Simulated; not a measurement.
## Stability test of a Zn2Ir cell

Computed with DFT PBE, scalar-relativistic, plane waves, PAW. Settings: cutoff 420 eV, Γ-centred mesh 14×14×14 on the computed 3-atom cell, Gaussian smearing of 0.10 eV; no spin polarisation.

The cell below (3 atoms, Fm-3m (No. 225)) is relaxed within its symmetry. It is a trial structure, and others of Zn2Ir can lie lower.

```
Zn Ir
1.0
     0.00000    2.95356    2.95356
     2.95356    0.00000    2.95356
     2.95356    2.95356    0.00000
Zn Ir
2 1
Direct
  0.25000 0.25000 0.25000
  0.75000 0.75000 0.75000
  0.00000 0.00000 0.00000
```

For the test a repeat of it with 6 atoms was strained at random by about 1.5 %, the atoms were moved at random (σ = 0.15 Å), and all was relaxed without symmetry on a coarse k mesh with 0.1 eV smearing.

The k mesh leaves about 4 meV/atom of noise in metals. Spin–orbit coupling is left out.

(1) Is the structure stable against such a distortion?

Answers

(1) It returns to Fm-3m (No. 225), within 1 meV/atom of the start's energy. So it is a local minimum, stable against the distortions that fit this cell and this draw; softer or longer ones aren't excluded.

Cost: 3 runs of about 7.6 core-minutes in all, on Intel Xeon Platinum 8259CL (Skylake/Cascade Lake) (shared hosts).